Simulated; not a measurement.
# Single run: CoCl₂

Run with:

```bash
dft run input.yaml --threads 1 --pin off --max-ram 2560MiB --backend cpu --events-out ev --progress --plain --runs-dir out
```

Input:

```yaml
crystal:
  lattice:
    - [5.85455868, 0.0, 0.0]
    - [0.0, 5.85455868, 0.0]
    - [0.0, 0.0, 3.84850396]
  atoms:
    - { symbol: Co, position: [0.0, 0.0, 0.0], spin: 2.5 }
    - { symbol: Co, position: [0.5, 0.5, 0.5], spin: -2.5 }
    - { symbol: Cl, position: [0.304, 0.304, 0.0] }
    - { symbol: Cl, position: [0.696, 0.696, 0.0] }
    - { symbol: Cl, position: [0.804, 0.196, 0.5] }
    - { symbol: Cl, position: [0.196, 0.804, 0.5] }
kpoints:
  mp_grid: { grid: [3, 3, 5], shift: [0, 0, 0] }
magnetization:
  spin_polarized: true
scf:
  occupations: { method: fermi_dirac }
  algorithm: density_mixing
hamiltonian:
  pseudopotentials: { kind: paw }
  xc: pbesol
  hubbard:
    projectors: all-electron-ortho-atomic
    sites: [{ species: Co, l: d, u_eff: 1.6 }]
  dispersion: d4
basis:
  ecutwfc: 420
output:
  forces: true
  stress: true
  eigenvalues: true
  write_density: true
  write_potential: true
  elf: true
  volumetric_format: npy
```

Origin of the cell: a known structure type with other elements, at an estimated volume, so it need not be a known compound.

The smearing width isn't typed, so it takes its default of 0.1 eV.

Output (shortened):

```
Co: projections on atomic orbitals take those of the free atom [Ne] 3s2 3p6 3d7 4s2, of charge +0.00 (hamiltonian.pseudopotentials.projection_atoms); the dataset's partial waves leave at most […]
Cl: projections on atomic orbitals take those of the free atom [Ne] 3s2 3p5, of charge +0.00 (hamiltonian.pseudopotentials.projection_atoms); the dataset's partial waves leave at most 2.1e-7 […]
Pseudopotentials: kind: paw
Pseudopotential: Co, paw, valence charge 17, recommended cutoff 420 eV (normal), Co.paw
Pseudopotential: Cl, paw, valence charge 7, recommended cutoff 420 eV (normal), Cl.paw
Functional definition: PBEsol
  exchange = pbesol_x
  correlation = pbesol_c
Crystal: 6 atoms, lattice volume = 131.911 Å³
Basis set: ecut = 420 eV, 2601 PW (Γ), exchange–correlation on 80×80×54 points (8 copies of the dense FFT grid, shifted against one another)
Bands: 41, of which v1, the nominal top of the filled ones, is band 31 counted from 1 (30 counted from 0)
Symmetry: 8 space group operations
Space group: Cmmm (ITA 65), of the structure as read, at distance tolerance 5.1e-5 Å
Magnetic group: BNS 136.498 (UNI 1158), of the structure as read, at distance tolerance 5.1e-5 Å
[… 9 lines left out …]
Starting moments: Σ|m| = 5 μB on 2 of 6 sites
Starting magnetic order: altermagnet, d-wave, planar spin-momentum locking; spin-degenerate planes through Γ normal to [0 1 0], [1 0 0] of the run's lattice
Functional: x = pbesol(κ = 0.804, μ = 0.123457), c = pbesol(β = 0.046)
SCF iter   1: F=—  HF=-14454.428845 eV  Δρ=2.49e-1  dr2=2.23e2  dr2_m=2.05e1  M=-0.000 μB ∫|m|=0.465 μB  defer=12
SCF iter   2: F=—  HF=-14433.536361 eV  Δρ=9.85e-2  dr2=1.53e1  dr2_m=2.81e0  M=-0.000 μB ∫|m|=5.265 μB  defer=56
SCF iter   3: F=—  HF=-14430.096729 eV  Δρ=3.38e-2  dr2=1.65e0  dr2_m=4.16e-2  M=0.001 μB ∫|m|=5.201 μB  defer=52
SCF iter   4: F=—  HF=-14430.431873 eV  Δρ=1.64e-2  dr2=1.23e0  dr2_m=6.24e-2  M=-0.014 μB ∫|m|=4.859 μB  defer=56
SCF iter   5: F=—  HF=-14430.529905 eV  Δρ=1.95e-2  dr2=3.64e-1  dr2_m=1.60e-1  M=0.066 μB ∫|m|=5.300 μB  defer=56
SCF iter   6: F=—  HF=-14430.824316 eV  Δρ=2.38e-2  dr2=5.31e-1  dr2_m=2.19e-1  M=-0.243 μB ∫|m|=5.340 μB  defer=56
SCF iter   7: F=—  HF=-14431.083649 eV  Δρ=3.57e-2  dr2=1.98e0  dr2_m=4.20e-1  M=0.494 μB ∫|m|=5.410 μB  defer=56
SCF iter   8: F=—  HF=-14431.077877 eV  Δρ=1.66e-2  dr2=2.02e-1  dr2_m=1.41e-1  M=0.097 μB ∫|m|=5.372 μB  defer=56
SCF iter   9: F=—  HF=-14432.332022 eV  Δρ=2.10e-2  dr2=3.36e-1  dr2_m=2.46e-1  M=-0.000 μB ∫|m|=5.483 μB  defer=56
SCF iter  10: F=—  HF=-14431.643312 eV  Δρ=1.02e-2  dr2=2.10e-1  dr2_m=9.26e-3  M=0.002 μB ∫|m|=5.497 μB  defer=56
[… 9 lines left out …]
SCF iter  20: F=—  HF=-14431.576716 eV  Δρ=2.22e-5  dr2=1.25e-6  dr2_m=5.17e-8  M=-0.000 μB ∫|m|=5.539 μB  defer=56
SCF iter  21: F=—  HF=-14431.576716 eV  Δρ=6.48e-6  dr2=6.39e-8  dr2_m=1.81e-8  M=-0.000 μB ∫|m|=5.539 μB  defer=56
SCF iter  22: F=—  HF=-14430.927632 eV  Δρ=8.93e-3  dr2=9.75e-2  dr2_m=2.41e-2  M=-0.000 μB ∫|m|=5.458 μB  defer=56
SCF iter  23: F=—  HF=-14431.576716 eV  Δρ=5.49e-6  dr2=8.39e-8  dr2_m=8.56e-9  M=0.000 μB ∫|m|=5.539 μB  defer=46
SCF iter  24: F=—  HF=-14431.576716 eV  Δρ=2.26e-6  dr2=2.89e-8  dr2_m=1.50e-9  M=0.000 μB ∫|m|=5.539 μB  defer=46
SCF iter  25: F=—  HF=-14431.576716 eV  Δρ=2.29e-6  dr2=1.43e-8  dr2_m=4.24e-10  M=0.000 μB ∫|m|=5.539 μB  defer=46
SCF iter  26: F=—  HF=-14430.927643 eV  Δρ=8.94e-3  dr2=9.77e-2  dr2_m=2.41e-2  M=0.000 μB ∫|m|=5.457 μB  defer=46
SCF iter  27: F=—  HF=-14431.576716 eV  Δρ=2.57e-6  dr2=2.54e-8  dr2_m=2.66e-10  M=0.000 μB ∫|m|=5.539 μB  defer=46
SCF iter  28: F=—  HF=-14431.576716 eV  Δρ=5.22e-6  dr2=5.55e-8  dr2_m=1.58e-9  M=-0.000 μB ∫|m|=5.539 μB  defer=46  recentre
SCF iter  29: F=-14431.576716 eV  HF=-14431.576716 eV  Δρ=7.44e-7  dr2=4.04e-9  dr2_m=2.72e-11  M=0.000 μB ∫|m|=5.539 μB
SCF 1 converged in 29 iterations: F = -14431.576716 eV  dr2 = 4.04e-9
SCF converged after 29 iterations
Magnetization: 0.0000 μB (31.0000 up, 31.0000 down)
Absolute magnetization: 5.5384 μB (∫|ρ↑−ρ↓|, with the PAW one-centre terms)
Spin contamination: 2.9202 ħ² per cell (⟨S²⟩ above its minimum at these occupations)
Per-site moments (μB) at R_I (Å): [(2.550144, 1.038261), (-2.550138, 1.038261), (-0.031829, 1.038261), (-0.031829, 1.038261), (0.031826, 1.038261), (0.031826, 1.038261)]
Free energy (F): -14431.576716 eV
Harris-Foulkes:  -14431.576716 eV  (|F-HF|=1.38e-9)
Internal energy: -14431.575634 eV  (E = F + TS)
E sigma→0 (E₀):  -14431.576175 eV
Entropy (-TS):   -0.001082 eV (-0.180 meV/atom)
Fermi energy:    4.642247 eV
--- Per-component energies (eV) ---
  E_band       = -1024.214049
  E_kinetic    = 1518.273270
  E_local      = -9956.592443  (includes V_loc(G=0)·N_el)
  E_nonlocal   = 1049.480603
  E_hartree    = 4111.043525
  E_xc         = -725.302532
  E_vxc        = -875.789406  (∫ρ·V_xc dr)
  E_hubbard    = 0.634174  (on-site DFT+U / exact-exchange correction)
  E_vhub       = -10.537096  (the Hubbard potential's part of the band-sum identity)
  E_paw        = -5539.280473  (= ΣΔE_a)
  E_vpaw       = -971.132158  (= ΣTr[D̂ρ^β])
  E_aug_tail   = 0.000473  (compensation charges beyond the density's cutoff)
  E_ewald      = -4889.752578
  E_disp       = -0.770221  (pairwise vdW)
  E_core_change = 0.690567  (= ΣΔE_core)
  E_smearing   = -0.001082  (= −TS)
  Σ components = -14431.576716   (vs F -14431.576716, Δ=0.00e0)
--- Forces (eV/Å), atoms counted from 1 ---
  atom   1  Co     0.000000     0.000000     0.000000
  atom   2  Co    -0.000000    -0.000000    -0.000000
  atom   3  Cl     0.143481     0.143481     0.000000
  atom   4  Cl    -0.143481    -0.143481    -0.000000
  atom   5  Cl     0.143475    -0.143475     0.000000
  atom   6  Cl    -0.143475     0.143475    -0.000000
  max |Σ_I F_I| component: 0.0 eV/Å
--- Stress (GPa, compression-positive) ---
       -7.042329       0.000039       0.000000
        0.000039      -7.042329       0.000000
        0.000000       0.000000      -9.281580
  P = ⅓ Tr σ = -7.7887 GPa (-77.887 kbar)
Occupation matrices written to <dir>
```

Caveats: one start, so the magnetic state may not be the lowest.

Time: 23 s on 1 thread of Intel(R) Xeon(R) 6975P-C (Granite Rapids), on a shared host, peak memory 0.53 GiB, from the program's own first density.
